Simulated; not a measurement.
# Guessed and relaxed cells of BeTe5

Recipe of this trial structure of BeTe5: random cell by space group and Wyckoff sites (F-43m, No. 216). Lengths were set from tabulated atomic sizes, so they are only a guess.

start.xyz

```xyz
6
Lattice="0.0000 4.5610 4.5610 4.5610 0.0000 4.5610 4.5610 4.5610 0.0000" Properties=species:S:1:pos:R:3 pbc="T T T"
Be    0.0000    0.0000    0.0000
Te    2.2805    2.2805    2.2805
Te    7.8407    7.8407    7.8407
Te    5.8422    5.8422    7.8407
Te    5.8422    7.8407    5.8422
Te    7.8407    5.8422    5.8422
```

Theory: DFT PBE, scalar-relativistic, plane waves, PAW. Cutoff 420 eV, Gaussian smearing, Γ-centred meshes. Cell and atoms relax first on a coarse mesh and then on a finer one. In between, the cell is made exact in the group found at 0.06 Å. In metals the finer mesh still leaves noise of several meV/atom or more. The steps can't lower the symmetry of their start. No spin polarisation.

end.xyz

```xyz
6
Lattice="0.0000 4.9393 4.9393 4.9393 0.0000 4.9393 4.9393 4.9393 0.0000" Properties=species:S:1:pos:R:3 pbc="T T T"
Be    0.0000    0.0000    0.0000
Te    2.4697    2.4697    2.4697
Te    8.5445    6.2735    6.2735
Te    6.2735    8.5445    6.2735
Te    6.2735    6.2735    8.5445
Te    8.5445    8.5445    8.5445
```

The symmetry stays F-43m (No. 216). The volume per atom grows by 27.0 %, from 31.6 to 40.2 Å³. The shortest distance goes from 2.22 Å (Be–Te) to 2.31 Å (Be–Te). The energy falls by about 0.35 eV/atom (the start's value is from the coarse mesh). The end is written in a standard setting, so origin, axes and order of atoms can differ from the start's.

```
Volume per atom                          : 40.17 Å³
Density                                  : 4.46 g/cm³
Energy over the elements                 : +0.68 eV/atom
Gap on the 8×8×8 mesh of the 6-atom cell : 0 eV (a metal)
```

Formation energies are uncorrected and refer to the elements' standard structures at the same level. The separate elements lie lower, so it is unstable against them.

The last run used Gaussian smearing of 0.10 eV. These runs have no spin–orbit coupling, which can matter for Te. The cell is a metal run without spin; a magnetic state may lie lower. The reference form of Te is held partly by dispersion forces, which this level lacks. Symmetry constrained the relaxation, so the result can be a saddle point. In all, the 3 runs took 4.1 min on 1 thread of Intel(R) Xeon(R) Processor @ 2.50GHz (Skylake/Cascade Lake) (shared host). Another cell of BeTe5 relaxed alike, in P-62m, lies 0.42 eV/atom lower, so this cell isn't the stable form at this level.
